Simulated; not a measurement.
BiB₂As as one 4-atom ordering (R3m) on the zincblende lattice, relaxed with r2SCAN. Space group R3m (No. 160), trigonal; conventional cell a = 3.636 Å, c = 17.888 Å, 17.06 Å³ an atom. Around As lie 4 B at 2.04–2.20 Å; around Bi lie 4 B at 2.28–2.39 Å; around B lie 3 As at 2.20 Å and 1 Bi at 2.39 Å; around B lie 1 As at 2.04 Å and 3 Bi at 2.28 Å.

```yaml
crystal:
  lattice:
    - [1.81775, 1.04948, 5.96274]
    - [-1.81775, 1.04948, 5.96274]
    - [0.00000, -2.09896, 5.96274]
  atoms:
    - { symbol: As, position: [0.00191, 0.00191, 0.00191] }
    - { symbol: Bi, position: [0.49922, 0.49922, 0.49922] }
    - { symbol: B, position: [0.63266, 0.63266, 0.63266] }
    - { symbol: B, position: [0.11620, 0.11620, 0.11620] }
```

The questions ask for values computed with an electronic-structure code on this geometry. All values are calculated for a non-magnetic cell, which may be hypothetical.

Given (8×8×8 mesh): The r2SCAN gap is indirect, 0.45 eV (Γ to k = (0.435, 0.435, -0.148)), below the direct gap of 0.65 eV at Γ.

Question: What does PBE+SOC give for the gap (8×8×8 mesh)?

Answer: PBE+SOC gives an indirect gap of 0.16 eV, from Γ to k = (0.435, 0.435, -0.148); the least direct gap is 0.33 eV at Γ. The gap differs by -0.30 eV from r2SCAN's.

Question: What does HSE06 give for the gap (6×6×6 mesh)?

Answer: The HSE06 gap is indirect, 0.84 eV (Γ to k = (0.435, 0.435, -0.148)), below the direct gap of 1.17 eV at Γ. The gap differs by +0.39 eV from r2SCAN's.

Question: Estimate the gap with PBE0 on 6×6×6.

Answer: PBE0 gives an indirect gap of 1.49 eV, from Γ to k = (0.435, 0.435, -0.148); the least direct gap is 1.82 eV at Γ. The gap differs by +1.04 eV from r2SCAN's.

Question: Roughly how does the cost of the PBE+SOC run (8×8×8) compare with r2SCAN's (8×8×8)?

Answer: About 2.2 times as much (50 core-seconds against 22 core-seconds, on 2 threads of Intel(R) Xeon(R) Platinum 8375C CPU @ 2.90GHz (Ice Lake), on a shared host).

Only the levels marked +SOC include spin-orbit coupling.

Where an edge lies off the special points, it is a point of the mesh or the k point where a search put PBE's edge or least direct gap, reused for the other functionals, whose own edges may lie a little apart.

Coordinates of k points refer to the reciprocal vectors of the primitive cell of the runs.

Small gaps with spin-orbit coupling can be splittings of inverted bands, not the fundamental gap; semilocal functionals often invert bands that the real crystal keeps in order.

PBE's own run along the path (0.37 eV) came before the search for the edges and missed one, so it isn't listed.
